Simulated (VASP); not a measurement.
# S (Fm-3m) in VASP: further runs, part 2 of 2

VASP 6.6.1. The steps go on from the part before.

## (4) Single point, PBEsol

The input, INCAR:

```
SYSTEM = S
PREC     = Accurate       ! precision mode
ENCUT    = 520            ! plane-wave cutoff, eV
EDIFF    = 1E-7           ! SCF threshold, eV
ISMEAR   = -1             ! smearing method
SIGMA    = 0.03           ! smearing width, eV
LREAL    = .False.        ! projectors in reciprocal space
LASPH    = .True.         ! aspherical terms in the spheres
NELM     = 60             ! most SCF steps
ALGO     = Normal         ! electronic algorithm
ISIF     = 2              ! what is computed and relaxed
LWAVE    = .False.        ! write WAVECAR
LCHARG   = .False.        ! write CHGCAR
GGA      = PS             ! functional
NBANDS   = 9              ! bands
```

The input, KPOINTS:

```
Automatic mesh
0
Gamma
  16 16 16
  0 0 0
```

The input, POSCAR:

```
S
1.0
    0.0000000000      1.9939585068      1.9939585068
    1.9939585068      0.0000000000      1.9939585068
    1.9939585068      1.9939585068      0.0000000000
S
1
Direct
    0.0000000000      0.0000000000      0.0000000000
```

Potentials or basis: VASP PAW PBE potentials, release 64 (S).

Started as:

```console
$ cat potpaw_PBE.64/S/POTCAR > POTCAR
$ mpirun -np 1 vasp_std > vasp.out
```

OUTCAR:

```text
SYSTEM = S
   PREC = Accurate
   ENCUT = 520
   EDIFF = 1E-7
   ISMEAR = -1
   LREAL = .False.
   LASPH = .True.
   NELM = 60
   ISIF = 2
   GGA = PS

 ion  position               nearest neighbor table
   1  0.000  0.000  0.000-

  LATTYP: Found a face centered cubic cell.
 ALAT       =     3.9879170136

  Lattice vectors:

 A1 = (   0.0000000000,   1.9939585068,   1.9939585068)
 A2 = (   1.9939585068,   0.0000000000,   1.9939585068)
 A3 = (   1.9939585068,   1.9939585068,   0.0000000000)

Analysis of symmetry for initial positions (statically):
=====================================================================
 Subroutine PRICEL returns:
 Original cell was already a primitive cell.

 Routine SETGRP: Setting up the symmetry group for a
 face centered cubic supercell.

 Subroutine GETGRP returns: Found 48 space group operations
 (whereof 48 operations were pure point group operations)
 out of a pool of 48 trial point group operations.

The static configuration has the point symmetry O_h .

Analysis of symmetry for dynamics (positions and initial velocities):
=====================================================================
 Subroutine PRICEL returns:
 Original cell was already a primitive cell.

 Routine SETGRP: Setting up the symmetry group for a
 face centered cubic supercell.

 Subroutine GETGRP returns: Found 48 space group operations
 (whereof 48 operations were pure point group operations)
 out of a pool of 48 trial point group operations.

The dynamic configuration has the point symmetry O_h .

 Subroutine INISYM returns: Found 48 space group operations
 (whereof 48 operations are pure point group operations),
 and found     1 'primitive' translations

----------------------------------------------------------------------------------------

                                     Primitive cell

  volume of cell :      15.8554

  direct lattice vectors                    reciprocal lattice vectors
     0.000000000  1.993958507  1.993958507    -0.250757475  0.250757475  0.250757475
     1.993958507  0.000000000  1.993958507     0.250757475 -0.250757475  0.250757475
     1.993958507  1.993958507  0.000000000     0.250757475  0.250757475 -0.250757475

  length of vectors
     2.819883163  2.819883163  2.819883163     0.434324687  0.434324687  0.434324687

  position of ions in fractional coordinates (direct lattice)
     0.000000000  0.000000000  0.000000000

  ion indices of the primitive-cell ions
   primitive index   ion index
                 1           1

----------------------------------------------------------------------------------------

 KPOINTS: Automatic mesh

Automatic generation of k-mesh.
 Grid dimensions read from file:
 generate k-points for:   16   16   16

 Generating k-lattice:

  Cartesian coordinates                     Fractional coordinates (reciprocal lattice)
    -0.015672342  0.015672342  0.015672342     0.062500000  0.000000000  0.000000000
     0.015672342 -0.015672342  0.015672342     0.000000000  0.062500000  0.000000000
     0.015672342  0.015672342 -0.015672342     0.000000000  0.000000000  0.062500000

  Length of vectors
     0.027145293  0.027145293  0.027145293

  Shift w.r.t. Gamma in fractional coordinates (k-lattice)
     0.000000000  0.000000000  0.000000000

 Subroutine IBZKPT returns following result:
 ===========================================

 Found    145 irreducible k-points:

 Following reciprocal coordinates:
            Coordinates               Weight
  0.000000  0.000000  0.000000      1.000000
  0.062500  0.000000  0.000000      8.000000
  0.125000  0.000000  0.000000      8.000000
  0.187500  0.000000  0.000000      8.000000
  0.250000  0.000000  0.000000      8.000000
  0.312500  0.000000  0.000000      8.000000
[... 16 lines left out ...]
 -0.125000  0.062500  0.000000     24.000000
 -0.062500  0.062500  0.000000     12.000000
 [... further k-points ...]
   k-points           NKPTS =    145   k-points in BZ     NKDIM =    145   number of bands    NBANDS=      9
   number of dos      NEDOS =    301   number of ions     NIONS =      1
   total plane-waves  NPLWV =  13824
   dimension x,y,z NGX =    24 NGY =   24 NGZ =   24
   dimension x,y,z NGXF=    48 NGYF=   48 NGZF=   48
   ions per type =               1
   NGX,Y,Z   is equivalent  to a cutoff of  14.15, 14.15, 14.15 a.u.
   NGXF,Y,Z  is equivalent  to a cutoff of  28.30, 28.30, 28.30 a.u.
 SYSTEM =  S
   PREC   = accura    normal or accurate (medium, high low for compatibility)
   ISTART =      0    job   : 0-new  1-cont  2-samecut
   ICHARG =      2    charge: 1-file 2-atom 10-const
   ISPIN  =      1    spin polarized calculation?
   LNONCOLLINEAR =      F non collinear calculations
   LSORBIT =      F    spin-orbit coupling
   LASPH  =      T    aspherical Exc in radial PAW
   ENCUT  =  520.0 eV  38.22 Ry    6.18 a.u.   5.24  5.24  5.24*2*pi/ulx,y,z
   NELM   =     60;   NELMIN=  2; NELMDL= -5     # of ELM steps
   EDIFF  = 0.1E-06   stopping-criterion for ELM
   LREAL  =      F    real-space projection
   EDIFFG = 0.1E-05   stopping-criterion for IOM
   NSW    =      0    number of steps for IOM
   IBRION =     -1    ionic relax: 0-MD 1-quasi-New 2-CG
   NFREE  =      0    steps in history (QN), initial steepest desc. (CG)
   ISIF   =      2    stress and relaxation
   ISYM   =      2    0-nonsym 1-usesym 2-fastsym
   POTIM  = 0.5000    time-step for ionic-motion
   TEBEG  =    0.0;   TEEND  =   0.0 temperature during run
   PSTRESS=    0.0 pullay stress
   NELECT =       6.0000    total number of electrons
   NUPDOWN=      -1.0000    fix difference up-down
   EMIN   =  10.00;   EMAX   =-10.00  energy-range for DOS
   EFERMI =   0.00;   METHOD = LEGACY
   ISMEAR =    -1;   SIGMA  =   0.03  broadening in eV -4-tet -1-fermi 0-gaus
   EFERMI_NEDOS =   21; number of points for ismear=-14 and -15
   IALGO  =     38    algorithm
   IMIX   =      4    mixing-type and parameters
     AMIX     =   0.40;   BMIX     =  1.00
     AMIX_MAG =   1.60;   BMIX_MAG =  1.00
  volume/ion in A,a.u.               =      15.86       107.00
  Fermi-wavevector in a.u.,A,eV,Ry     =   1.184129  2.237680 19.077575  1.402162
  Thomas-Fermi vector in A             =   2.320350
   LORBIT       =      0    0 simple, 1 ext, 2 COOP (PROOUT), +10 PAW based schemes
   GGA     = PS    functional components
   LHFCALC =     F    Hartree Fock is set to
   AEXX    =    0.0000 exact exchange contribution
   IVDW    =     0    specifies the selected vdW correction
   LEPSILON=     F    determine dielectric tensor
   LRPA    =     F    only Hartree local field effects (RPA)
 non-spin polarized calculation
  energy-cutoff  :      520.00
  volume of cell :       15.86
 maximum number of plane-waves:       444
 NGX is ok and might be reduce to    24
   NGX = 11   NGY = 11   NGZ = 11

 number of electron       5.9999999 magnetization

 Free energy of the ion-electron system (eV)
  ---------------------------------------------------
  ext. energy  EPLUGINS =         0.00000000
  ---------------------------------------------------
  free energy    TOTEN  =        -3.32765775 eV

  energy without entropy =       -3.32598834  energy(sigma->0) =       -3.32682304

 E-fermi :   7.3980     XC(G=0): -11.3048

 val. band max:        7.3885986625   @ k =  -0.4375   0.3125   0.0000
 cond. band min:       7.4058378521   @ k =  -0.3750   0.1250   0.0000
 fundamental gap:      0.0172391896
 Fermi energy:         7.3980059345

 k-point     1 :       0.0000    0.0000    0.0000
  band No.  band energies     occupation
      1      -9.3357      2.00000
      2      10.5944      0.00000
      3      10.5944      0.00000
      4      10.5944      0.00000
      5      19.4868      0.00000
      6      19.4868      0.00000
      7      19.4868      0.00000
      8      21.5711      0.00000
      9      24.8785      0.00000

 k-point     2 :       0.0625    0.0000    0.0000
  band No.  band energies     occupation
      1      -9.2430      2.00000
      2      10.0645      0.00000
      3      10.5242      0.00000
      4      10.5242      0.00000
      5      19.2958      0.00000
      6      19.6496      0.00000
      7      19.6496      0.00000
      8      21.8856      0.00000
      9      24.5762      0.00000
[... 253 lines left out ...]
 k-point    24 :      -0.0625    0.0625    0.0000
  band No.  band energies     occupation
      1      -9.0891      2.00000
      2       9.4695      0.00000
      3      10.0530      0.00000
      4      10.5704      0.00000
      5      19.0239      0.00000
      6      19.7469      0.00000
      7      20.0356      0.00000
      8      22.3294      0.00000
      9      23.7466      0.00000

 [... further k-points ...]
[... 5 lines left out ...]
  --------------------------------------------------------------------------------------
  -------------------------------------------------------------------------------------
  Total       -0.5031626     -0.5031626     -0.5031626     -0.0000000      0.0000000     -0.0000000
  in kB      -50.8441041    -50.8441041    -50.8441041     -0.0000000      0.0000000     -0.0000000
  external PRESSURE =     -50.8441041 kB  Pullay stress =       0.0000000 kB

 VOLUME and BASIS-vectors are now :
 -----------------------------------------------------------------------------
  energy-cutoff  :      520.00
  volume of cell :       15.86
      direct lattice vectors                 reciprocal lattice vectors
     0.000000000  1.993958507  1.993958507    -0.250757475  0.250757475  0.250757475
     1.993958507  0.000000000  1.993958507     0.250757475 -0.250757475  0.250757475
     1.993958507  1.993958507  0.000000000     0.250757475  0.250757475 -0.250757475

 POSITION                                       TOTAL-FORCE (eV/Angst)
 -----------------------------------------------------------------------------------
      0.00000      0.00000      0.00000         0.000000      0.000000      0.000000
 -----------------------------------------------------------------------------------
    total drift:                               -0.000000     -0.000000     -0.000000

  FREE ENERGIE OF THE ION-ELECTRON SYSTEM (eV)
  ---------------------------------------------------
  free  energy   TOTEN  =        -3.3276577539 eV

  energy  without entropy=       -3.3259883356  energy(sigma->0) =       -3.32682304
```

Run time: 14 s. Hardware: 1 thread of AMD EPYC 9R45 (Zen 5), shared host; peak memory 0.11 GiB.

What came out:

- Free energy: -3.3277 eV
- Pressure: -5.1 GPa
- Band gap on the k mesh: none (metal or under the smearing width)

Levels at points of the mesh, in eV from the Fermi level:
```
           k point  band 1  band 2  band 3  band 4  band 5  band 6  band 7  band 8
(0.00, 0.00, 0.00)  -16.73    3.20    3.20    3.20   12.09   12.09   12.09   14.17
(0.50, 0.00, 0.00)  -12.61   -7.48    1.90    1.90    9.37   11.29   11.29   16.91
(0.50, 0.50, 0.00)  -10.95   -6.47   -0.85   -0.85    5.25    5.81   21.95   23.29
```

Caveat: the PAW data sets were made with another functional, which shifts forces and pressure a little.

## (5) Summary

```tsv
level	cell	gap on the mesh (eV)	pressure (GPa)
PBE	volume scaled by 0.975	none	2.0
PBE	volume scaled by 1.05	none	-3.7
PBEsol	as given	none	-5.1
```

Alike in all rows: task single point; potentials or basis VASP PAW PBE potentials, release 64 (S); no spin polarisation; k mesh 16 × 16 × 16; cutoff (eV) 520; smearing fermi-dirac 0.03 eV.

Caveats: the PAW data sets were made with another functional, which shifts forces and pressure a little (some runs).

Absolute energies hang on the potentials; compare differences alone.
